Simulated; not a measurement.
## One input, then a changed one: LuP

First run: DFT, PBE, all-electron LAPW, non-relativistic.

Command: `dft run input.yaml --threads 1 --pin off --max-ram 2048MiB --backend cpu --events-out ev --progress --plain --runs-dir out` It took 32 s on 1 thread of Arm Neoverse V1, with other jobs on the host, peak memory 0.45 GiB.

```yaml
crystal:
  lattice:
    - [0.0, 2.7626695854, 2.7626695854]
    - [2.7626695854, 0.0, 2.7626695854]
    - [2.7626695854, 2.7626695854, 0.0]
  atoms:
    - { symbol: Lu, position: [0.0, 0.0, 0.0] }
    - { symbol: P, position: [0.5, 0.5, 0.5] }
kpoints:
  mp_grid: { grid: [13, 13, 13] }
  band_path:
    path:
      - [0.0, 0.0, 0.0]
      - [0.5, 0.0, 0.5]
      - [0.625, 0.25, 0.625]
      - [0.375, 0.375, 0.75]
      - [0.0, 0.0, 0.0]
      - [0.5, 0.5, 0.5]
      - [0.5, 0.25, 0.75]
      - [0.5, 0.0, 0.5]
    npoints: 8
scf:
  occupations: { method: fermi_dirac, width: 0.05 }
hamiltonian:
  xc: pbe
  pseudopotentials:
    kind: all_electron
    lapw: { basis_error: 0.0005 }
    relativity: none
output:
  forces: true
  stress: true
  eigenvalues: true
  populations: true
```

The cell comes from a relaxation on PAW files under the same functional, begun from a database entry that needn't be the ground state.

This run: no relativity.

It converges in 10 SCF iterations at a pressure of 4.53 GPa.

The input is then changed:

```diff
 scf:
-  occupations: { method: fermi_dirac, width: 0.05 }
+  occupations: { method: tetrahedron_uncorrected }
+  mixing: { preconditioner: local_kerker }
 hamiltonian:
     relativity: none
+  dispersion: d3bjatm
 output:
```

Problem. What does the second run give?

Solution. It converges in 9 SCF iterations. More than one line changes, and not each need have an effect. Results part of its log:
```
SCF 1 converged in 9 iterations: F = -386324.444244 eV  dr2 = 3.35e-8
NSCF: frozen V_eff on 57 k-points
SCF converged after 9 iterations
Free energy (F): -386324.444244 eV
Harris-Foulkes:  -386324.444244 eV  (|F-HF|=1.93e-8)
Internal energy: -386324.444222 eV  (E = F + TS)
E sigma→0 (E₀):  -386324.444244 eV
Entropy (-TS):   -0.000022 eV (-0.011 meV/atom)
Fermi energy:    13.945838 eV
--- Per-component energies (eV) ---
  E_band       = -2630.543365
  E_kinetic    = 386209.453113
  E_xc         = -8430.278231
  E_electrostatic = -764102.853556  (all electrons and nuclei)
  E_disp       = -0.765548  (pairwise vdW)
  E_smearing   = -0.000022  (= −TS)
  E_closure    = 0.000000  (closes the sum)
  E_atoms      = -386310.162537  (free atoms, spherical and without spin; not in F)
  Σ components = -386324.444244   (vs F -386324.444244, Δ=0.00e0)
  Basis errors (estimates in eV, not in F): energy 1.8e-4 per atom: plane waves 1.6e-4 (8.6e-5 summed), levels above the bands 0.0e0, relativity 0.0e0, radial functions 2.3e-5, core shells 6.6e-7; eigenvalues (radial functions only) 7.5e-7; not estimated: angular momenta, meshes, grids; target (lapw.basis_error) 5.0e-4; muffin-tin radii P 1.177 Å, Lu 1.586 Å
--- Forces (eV/Å), atoms counted from 1 ---
  atom   1  Lu    -0.00000000     0.00000000     0.00000000
  atom   2  P      0.00000000     0.00000000     0.00000000
  max |Σ_I F_I| component: 3.62e-31 eV/Å
--- Stress (GPa, compression-positive) ---
        1.775184       0.000000       0.000000
        0.000000       1.775184       0.000000
        0.000000       0.000000       1.775184
  P = ⅓ Tr σ = 1.7752 GPa (17.752 kbar)
--- Band table (eV; the first three rows and the last of 84) ---
  k-point 0: bands = ["-173.4577", "-173.4577", "-173.4577", "-173.4440", "-173.4440", "-152.0988", "-103.5135", "-103.5135", "-103.5135", "-30.5954", "-9.8991", "-9.8991", "-9.8991", "3.3879", "5.0149", "5.0166", "5.0166", "5.0166", "5.0458", "5.0458", "5.0458", "14.5520", "14.5520", "14.5520", "15.3827", "15.3827", "15.3827", "16.1533", "16.1533"]
  k-point 1: bands = ["-173.4577", "-173.4577", "-173.4577", "-173.4440", "-173.4440", "-152.0988", "-103.5135", "-103.5135", "-103.5135", "-30.5943", "-9.9151", "-9.9007", "-9.9007", "3.4660", "5.0155", "5.0179", "5.0179", "5.0186", "5.0447", "5.0447", "5.0458", "13.9110", "14.0939", "14.0939", "15.5465", "15.5465", "15.7158", "16.6737", "16.6737"]
  k-point 2: bands = ["-173.4577", "-173.4577", "-173.4577", "-173.4440", "-173.4440", "-152.0988", "-103.5135", "-103.5135", "-103.5135", "-30.5911", "-9.9589", "-9.9050", "-9.9050", "3.6893", "5.0173", "5.0215", "5.0215", "5.0267", "5.0418", "5.0418", "5.0460", "12.8579", "13.3940", "13.3940", "15.8711", "15.8711", "16.0418", "17.7171", "17.7171"]
  k-point 83: bands = ["-173.4577", "-173.4577", "-173.4577", "-173.4440", "-173.4440", "-152.0988", "-103.5135", "-103.5135", "-103.5135", "-30.5694", "-10.0665", "-10.0449", "-9.9915", "4.7138", "5.0264", "5.0283", "5.0298", "5.0316", "5.0381", "5.0389", "5.1758", "11.2716", "11.6160", "11.7851", "16.7091", "17.3000", "18.4161", "19.2665", "19.6009"]
--- Löwdin populations: 2 sites ---
  site symbol       q [e]
     0     Lu     70.5566
     1      P     15.4051
  spilling = 0.000446 (of n_electrons = 86.000000)
```
